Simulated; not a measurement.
Theory: DFT PBE, scalar-relativistic, plane waves, PAW. All cells share a 420 eV cutoff and Γ-centred k meshes spaced at most about 0.3 Å⁻¹ (about 0.25 or finer for metals, 2π included). No spin polarisation.

These are static total energies at zero pressure.

Two forms of Ti₂Ge₆Mo were relaxed alike.

A.

```yaml
crystal:
  lattice:
    - [-1.67344, 1.67344, 12.84088]
    - [1.67344, -1.67344, 12.84088]
    - [1.67344, 1.67344, -12.84088]
  atoms:
    - { symbol: Ti, position: [0.83489, 0.83489, 0.00000] }
    - { symbol: Ti, position: [0.16511, 0.16511, 0.00000] }
    - { symbol: Ge, position: [0.05285, 0.05285, 0.00000] }
    - { symbol: Ge, position: [0.72100, 0.72100, 0.00000] }
    - { symbol: Ge, position: [0.38941, 0.38941, 0.00000] }
    - { symbol: Ge, position: [0.94715, 0.94715, 0.00000] }
    - { symbol: Ge, position: [0.61059, 0.61059, 0.00000] }
    - { symbol: Ge, position: [0.27900, 0.27900, 0.00000] }
    - { symbol: Mo, position: [0.50000, 0.50000, 0.00000] }
```

B.

```yaml
crystal:
  lattice:
    - [0.00000, 4.24238, 7.14226]
    - [2.37172, 0.00000, 7.14226]
    - [2.37172, 4.24238, 0.00000]
  atoms:
    - { symbol: Ti, position: [0.66969, 0.66969, 0.33031] }
    - { symbol: Ti, position: [0.33031, 0.33031, 0.66969] }
    - { symbol: Ge, position: [0.00189, 0.32648, 0.67352] }
    - { symbol: Ge, position: [0.33787, 0.66212, 0.33787] }
    - { symbol: Ge, position: [0.67352, 0.99811, 0.00189] }
    - { symbol: Ge, position: [0.32648, 0.00189, 0.99811] }
    - { symbol: Ge, position: [0.66212, 0.33787, 0.66212] }
    - { symbol: Ge, position: [0.99811, 0.67352, 0.32648] }
    - { symbol: Mo, position: [0.00000, 0.00000, 0.00000] }
```

Question: Which arrangement of the elements on these sites is preferred, and by what margin?

Answer: B is lower, by 15 meV/atom. The two share one framework of sites and differ in which element sits where. A has space group I4/mmm (No. 139), 16.0 Å³/atom and no gap on its mesh; B has space group Fmmm (No. 69), 16.0 Å³/atom and no gap. Counting Ge atoms around Mo and Ti (those within 1.25 times the shortest such distance or 1.15 times the sum of covalent radii), A and B both have Ti 10, Mo 10. In A, around Ti lie 10 Ge at 2.75–2.92 Å and 4 Ti at 3.35 Å; around Ge on its first site lie 5 Ge at 2.71–2.79 Å, 4 Mo at 2.73 Å, 1 Ti at 2.88 Å and 4 Ge at 3.35 Å; Mo has 10 Ge at 2.73–2.84 Å and 4 Mo at 3.35 Å; 2 more sites not described. In B, Ti has 10 Ge at 2.74–2.87 Å, 2 Ti at 3.30 Å and 2 Mo at 3.39 Å; Ge on a site of symmetry m has 1 Mo at 2.72 Å, 4 Ti at 2.74–2.87 Å, 5 Ge at 2.75–2.87 Å and 4 Ge at 3.34–3.41 Å; around Mo lie 10 Ge at 2.72–2.87 Å and 4 Ti at 3.39 Å; 1 more site not described. Both come from invented guesses. Shaken at random and relaxed again, A came back.

For metals, differences of a few meV/atom aren't resolved. Cells without such a test can be saddle points.
